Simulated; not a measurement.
## Relaxing ZnCl3

Theory: DFT PBE, scalar-relativistic, plane waves, PAW. Cutoff 420 eV, Γ-centred k mesh, Gaussian smearing, no spin polarisation in the final step.

The start puts ZnCl3 on the sites of a reported K3N cell (P6_3/mcm, No. 193), with Zn in place of N, Cl in place of K, at a guessed volume.

```yaml
crystal:
  lattice:
    - [6.93734, 0.00000, 0.00000]
    - [-3.46867, 6.00791, 0.00000]
    - [0.00000, 0.00000, 6.75407]
  atoms:
    - { symbol: Zn, position: [0.00000, 0.00000, 0.00000] }
    - { symbol: Zn, position: [0.00000, 0.00000, 0.50000] }
    - { symbol: Cl, position: [0.26000, 0.00000, 0.25000] }
    - { symbol: Cl, position: [0.26000, 0.26000, 0.75000] }
    - { symbol: Cl, position: [0.00000, 0.26000, 0.25000] }
    - { symbol: Cl, position: [0.74000, 0.00000, 0.75000] }
    - { symbol: Cl, position: [0.74000, 0.74000, 0.25000] }
    - { symbol: Cl, position: [0.00000, 0.74000, 0.75000] }
```

Cell and atoms relax at zero pressure; the relaxation can't lower the symmetry of the start.

The zero of energy is the elements' standard structures at the same level (Cl₂ as a molecule); no fitted shifts are applied.

(1) Which crystal results?

(2) What are its volume, energy, density and gap?

Answers

(1) It keeps P6_3/mcm (No. 193). Conventional cell: a = 5.867 Å, c = 6.433 Å. Around Zn lie 6 Cl at 2.46 Å and 2 Zn at 3.22 Å; Cl has 2 Zn at 2.46 Å.

```xyz
8
Lattice="5.8669 0.0000 0.0000 -2.9334 5.0809 0.0000 0.0000 0.0000 6.4332" Properties=species:S:1:pos:R:3 pbc="T T T"
Zn    0.0000    0.0000    0.0000
Zn    0.0000    0.0000    3.2166
Cl    1.8610    0.0000    1.6083
Cl    0.9305    1.6116    4.8249
Cl   -0.9305    1.6116    1.6083
Cl    4.0059    0.0000    4.8249
Cl    2.0030    3.4692    1.6083
Cl   -2.0030    3.4692    4.8249
```

(2) The volume per atom is 24.0 Å³, the density is 3.0 g/cm³ and the energy over the elements is -0.59 eV/atom. The gap on the 6×6×6 mesh is 0 eV (a metal).

The final run used a 6×6×6 mesh on its 8-atom cell and 0.10 eV smearing. For metals, differences of a few meV/atom aren't resolved. Weakly bound directions are ill-defined at this level, which has no dispersion term. A structure relaxed within its symmetry needn't be a true minimum. The steps took of the order of 7 core-minutes in all.